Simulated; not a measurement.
The calculation used DFT PBE, scalar-relativistic, plane waves, PAW. All cells share a 420 eV cutoff and Γ-centred k meshes spaced at most about 0.3 Å⁻¹ (about 0.25 or finer for metals, 2π included). No spin polarisation.

Each guess is relaxed in cell and atoms at zero pressure, on a coarse mesh first where it starts far from rest and then on a converged one. The steps can't lower the symmetry of the start, but it can rise. Energies are static (0 K, no zero-point motion).

Two unrelaxed guesses for Zn₃GeO:

A.

```cif
data_structure
_symmetry_space_group_name_H-M 'P4mm'
_symmetry_Int_Tables_number 99
_cell_length_a 3.7637
_cell_length_b 3.7637
_cell_length_c 4.8432
_cell_angle_alpha 90.000
_cell_angle_beta 90.000
_cell_angle_gamma 90.000
_cell_volume 68.61
loop_
_atom_site_label
_atom_site_type_symbol
_atom_site_symmetry_multiplicity
_atom_site_Wyckoff_symbol
_atom_site_fract_x
_atom_site_fract_y
_atom_site_fract_z
_atom_site_occupancy
Zn1 Zn 2 c 0.00000 0.50000 0.51472 1
Zn2 Zn 1 b 0.50000 0.50000 0.11585 1
Ge1 Ge 1 b 0.50000 0.50000 0.70450 1
O1 O 1 a 0.00000 0.00000 0.99211 1
```

B.

```cif
data_structure
_symmetry_space_group_name_H-M 'P-62m'
_symmetry_Int_Tables_number 189
_cell_length_a 4.4429
_cell_length_b 4.4429
_cell_length_c 4.6801
_cell_angle_alpha 90.000
_cell_angle_beta 90.000
_cell_angle_gamma 120.000
_cell_volume 80.00
loop_
_atom_site_label
_atom_site_type_symbol
_atom_site_symmetry_multiplicity
_atom_site_Wyckoff_symbol
_atom_site_fract_x
_atom_site_fract_y
_atom_site_fract_z
_atom_site_occupancy
Zn1 Zn 3 g 0.42364 0.00000 0.50000 1
Ge1 Ge 1 b 0.00000 0.00000 0.50000 1
O1 O 1 a 0.00000 0.00000 0.00000 1
```

Task: Which guess leads to the lower structure, and by how much?

Result: A ends lower, by 32 meV/atom. A: P4mm at 13.7 Å³/atom → P4mm at 18.5 Å³/atom; B: P-62m at 16.0 Å³/atom → P6/mmm at 18.4 Å³/atom. Counting Ge or Zn atoms around O (for each partner element, those within 1.25 times its shortest distance or 1.15 times the sum of covalent radii, where it is the nearest in units of that sum or under 1.3), the end of A has O 4 and the end of B has O 2. End of A. Conventional cell: a = 3.811 Å, c = 6.374 Å. Zn on a site of symmetry 2mm has 2 O at 2.14 Å, 2 Ge at 2.60 Å, 4 Zn at 2.70 Å and 2 Zn at 2.86 Å; Ge has 5 Zn at 2.47–2.60 Å; O has 4 Zn at 2.14 Å and 4 Zn at 2.94 Å; 1 more site not described. End of B. Conventional cell: a = 5.242 Å, c = 3.870 Å. Around Zn lie 4 Zn at 2.62 Å and 2 Ge at 2.62 Å; Ge has 2 O at 1.93 Å and 6 Zn at 2.62 Å; around O lie 2 Ge at 1.93 Å.

Ends held by symmetry can be saddle points. Neither end is the lowest form computed: that has space group P4/mmm (No. 123) and lies 101 meV/atom below the better end. Some types were kept out of the candidates beforehand, so the set may lack a known form.
